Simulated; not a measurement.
Method: DFT PBE, scalar-relativistic, plane waves, PAW. All cells share a 420 eV cutoff and Γ-centred k meshes spaced about 0.3 Å⁻¹ or finer (0.25 for metals, 2π included). No spin polarisation.

Temperature and zero-point effects are left out.

Two forms of BeTe4 were relaxed alike.

A.

```yaml
crystal:
  lattice:
    - [5.70620, 0.00000, 0.00000]
    - [-2.46940, 5.29406, 0.00000]
    - [-1.81531, -1.72248, 5.79949]
  atoms:
    - { symbol: Be, position: [0.50000, 0.00000, 0.50000] }
    - { symbol: Te, position: [0.00000, 0.00000, 0.50000] }
    - { symbol: Te, position: [0.50000, 0.50000, 0.50000] }
    - { symbol: Te, position: [0.42807, 0.78591, 0.12122] }
    - { symbol: Te, position: [0.57193, 0.21409, 0.87878] }
```

B.

```yaml
crystal:
  lattice:
    - [3.33552, -2.57787, 0.00000]
    - [3.33552, 2.57787, 0.00000]
    - [-2.25524, 0.00000, 8.75332]
  atoms:
    - { symbol: Be, position: [0.97324, 0.02676, 0.00000] }
    - { symbol: Te, position: [0.01195, 0.45378, 0.85150] }
    - { symbol: Te, position: [0.54622, 0.98805, 0.14850] }
    - { symbol: Te, position: [0.58049, 0.79589, 0.60339] }
    - { symbol: Te, position: [0.20411, 0.41951, 0.39661] }
```

**Question.** Which would you expect to be lower, and how large is the difference?

**Answer.** B is lower, by 78 meV/atom. A has space group P-1 (No. 2), 35.0 Å³/atom and no gap on its mesh; B has space group C2 (No. 5), 30.1 Å³/atom and no gap. Counting Te atoms around Be (those within 1.25 times the shortest such distance or 1.15 times the sum of covalent radii; a plus sign parts nearer from farther groups), A has Be 2+4 and B has Be 4. B holds Te–Te units of three or more atoms (shortest 2.73 Å); in A the shortest Te–Te distance is 3.04 Å, near bonding range too. The denser one is the lower, and pressure would at first widen the difference. Even the lower one lies +0.06 eV/atom against the reference forms of the elements (uncorrected), so neither is stable at this level. Both come from trial cells of a structure search, whose lowest cell (R3m, 30.6 Å³/atom) lies 67 meV/atom below the lower of the two.

Spin–orbit coupling, which can matter for Te, is left out. The zero gap of C2 may come from the functional, which often closes small gaps, or the cell may be a true semimetal. Cells relaxed within their symmetry can be saddle points. Some candidate types were left out of the draw beforehand, so a known form may be missing.

Time and hardware: 3 of the runs behind this (PBE cell relaxation; inputs of 5 atoms) needed 5.1 to 13 min of wall time each, on one thread of Intel Xeon at 2.7 GHz. Launch command: `dft run input.yaml --threads 1 --pin off --max-ram 2560MiB --backend cpu --events-out ev --progress --plain --runs-dir out`. The hosts were shared with other jobs. The program was a development build.
